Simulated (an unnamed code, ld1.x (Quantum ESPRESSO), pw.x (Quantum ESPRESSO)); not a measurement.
Equation-of-state test of one PAW potential (Ca (Z = 20))

| Item | Value |
| --- | --- |
| Element | calcium |
| Generator | ld1.x (Quantum ESPRESSO) 7.5 |
| Type | PAW |
| Functional | PBE |
| Relativity | scalar-relativistic |
| Frozen core | [Ne] |
| Valence charge | 10 |
| Reference configuration | 3s2 3p6 3d0 4s2 4p0 |
| Partial waves | 3s (bound): rcut 1.55, rcutus 1.90 bohr; 4s (bound): rcut 1.55, rcutus 1.90 bohr; 3p (bound): rcut 1.75, rcutus 1.85 bohr; 4p (bound, empty): rcut 1.75, rcutus 1.85 bohr; 3d (bound, empty): rcut 1.90, rcutus 2.40 bohr; 3d channel at 4.65 Ry: rcut 1.90, rcutus 2.40 bohr |
| Local potential | all-electron potential smoothed inside 1.50 bohr (lloc = -2) |
| Core correction | a·sin(br)/r model core inside 1.10 bohr |
| Augmentation charge | BESSEL, radius 1.60 bohr |

Crystal test: fcc Ca in pw.x 7.5, no spin, 10³ k-points, Fermi–Dirac smearing 0.01 Ry, cutoffs 50/400 Ry. The reference is all-electron LAPW (unnamed code) with the same functional, mesh and smearing; V0 and B0 come from Birch–Murnaghan fits to the pressures at five volumes. Errors are pseudo minus all-electron; Δ is the rms difference of the E(V) curves that follow from these fits, minima aligned, over ±6 % about the mean V0. Mesh and smearing are coarse, so the numbers serve the comparison and aren't converged zero-temperature values; the lattice is a test structure that the element need not adopt.

| V (Å³/atom) | P all-electron (GPa) | P pseudo (GPa) |
| --- | --- | --- |
| 40.158 | 0.97 | 0.98 |
| 41.215 | 0.45 | 0.48 |
| 42.272 | -0.01 | 0.01 |
| 43.329 | -0.42 | -0.40 |
| 44.386 | -0.79 | -0.77 |

All-electron: a0 = 5.529 Å (V0 = 42.26 Å³/atom), B0 = 17.4 GPa.

Pseudopotential: mean pressure error (GPa): +0.02; a0 (Å): 5.531; a0 error (%): +0.03; B0 error (%): +0.0; Δ (meV/atom): 0.2.

At the middle volume, how do free energy and pressure move when the wave cutoff is lowered (ecutrho held at 400 Ry)?

| cutoff (Ry) | shift of F (meV/atom) | shift of P (GPa) |
| --- | --- | --- |
| 22 | +187.8 | -3.50 |
| 30 | +41.8 | -0.22 |
| 40 | +6.9 | -0.19 |

The run at the middle volume (47 k-points, 10 iterations) took about 21 s on one core of a shared host (Neoverse-V2, 96 threads, 377 GiB, load 14).
